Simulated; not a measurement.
# 5 guesses for NdAl2S and where they end

These are results of an electronic-structure code, DFT PBE, scalar-relativistic, plane waves, PAW, and for the lanthanide a 4f-in-core norm-conserving potential, not measurements. Settings: cutoff 660 eV, Γ-centred meshes spaced at most about 0.3 Å⁻¹, and about 0.25 Å⁻¹ or finer for metals (2π included), Gaussian smearing. No spin polarisation in the final relaxations.

Each guess was relaxed in cell and atoms at zero pressure, within the symmetry of its start. These are static total energies at zero pressure. Coordination counts Al or Nd atoms around S (for each partner element, those within 1.25 times its shortest distance or 1.15 times the sum of covalent radii, where it is the nearest in units of that sum or under 1.3; a plus sign parts groups by distance over the sum of covalent radii; the shortest distance is added where it exceeds 1.18 times the sum of covalent radii).

| guess | made from | start group | V start (Å³/atom) | end group | V end (Å³/atom) | coordination at the end | gap on mesh (eV) | E over the lowest end (meV/atom) |
| --- | --- | --- | --- | --- | --- | --- | --- | --- |
| 1 | random cell | P6/mmm | 20.0 | P6/mmm | 33.3 | S 2 | 0 | 612 |
| 2 | FeCuPt2 type | P4/mmm | 20.4 | P4/mmm | 23.1 | S 4 | 0 | 0 |
| 3 | TiAl2V type | P4/mmm | 21.4 | P4/mmm | 20.9 | S 2+8 | 0 | 305 |
| 4 | TaInS2 type | P-6m2 | 19.6 | P-6m2 | 26.2 | S 2 | 0 | 519 |
| 5 | CaAgO2 type | P4/mmm | 18.0 | ? | ? | ? | ? | ? |

Guess 5 as it starts:

```
CELL_PARAMETERS angstrom
3.71999 0.00000 0.00000
0.00000 3.71999 0.00000
0.00000 0.00000 5.20161
ATOMIC_POSITIONS crystal
Nd 0.00000 0.00000 0.50000
Al 0.00000 0.00000 0.00000
Al 0.50000 0.50000 0.50000
S 0.50000 0.50000 0.00000
```

Question: Predict the end of this guess and its energy over the lowest end.

Answer: It ends in space group P4/mmm (No. 123), with a = 4.202 Å, c = 5.992 Å, 26.4 Å³/atom and no gap. It lies 0.90 eV/atom over the lowest end, above guess 1 and so the highest of the set. Counting Al or Nd atoms around S, this end has S 6 from 3.0 Å and the lowest (guess 2) has S 4.

```
CELL_PARAMETERS angstrom
4.20162 0.00000 0.00000
0.00000 4.20162 0.00000
0.00000 0.00000 5.99249
ATOMIC_POSITIONS crystal
Nd 0.00000 0.00000 0.50000
Al 0.00000 0.00000 0.00000
Al 0.50000 0.50000 0.50000
S 0.50000 0.50000 0.00000
```

The zero of energy is the elements' standard structures at the same level; no fitted shifts are applied.

Question: Is the lowest end bound against the elements?

Answer: Yes: its formation energy is −0.56 eV/atom. It lies below the elements, which doesn't yet make it stable against other compounds or structures.

In P4/mmm at 23.1 Å³/atom, P4/mmm at 20.9 Å³/atom, P-6m2, P6/mmm, P4/mmm at 26.4 Å³/atom an odd number of valence electrons (the lanthanide is held trivalent, its 4f shell in the core) allows no gap without spin; another valence of the lanthanide, a larger cell or a magnetic state could open one. A magnetic state wasn't ruled out in cells without spin, among them P4/mmm at 23.1 Å³/atom, P4/mmm at 20.9 Å³/atom, P-6m2, P6/mmm, P4/mmm at 26.4 Å³/atom. The reference form of S is held partly by dispersion forces, which this level lacks. Cells relaxed within their symmetry can be saddle points. A lower structure may well exist outside this small set. Some structure types and database cells were kept out of the candidates from the start, so a known form may be missing.

The lanthanide is trivalent by construction, without f bands, f moments or other valences. The reference runs of the other elements, and any phases without the lanthanide, used 420 eV, which shifts energies against them by under 10 meV/atom. The lanthanide's reference is the lowest of its hcp, dhcp and fcc cells.

Time and hardware: 5 of the runs behind this (PBE cell relaxation; inputs of 4 atoms) took 71 s to 2.8 min of wall time each (median 2 min), on one thread of Intel Xeon at 2.7 GHz. Launch command: `dft run input.yaml --threads 1 --pin off --max-ram 2560MiB --backend cpu --events-out ev --progress --plain --runs-dir out`. The hosts were shared, and the program was a development build.
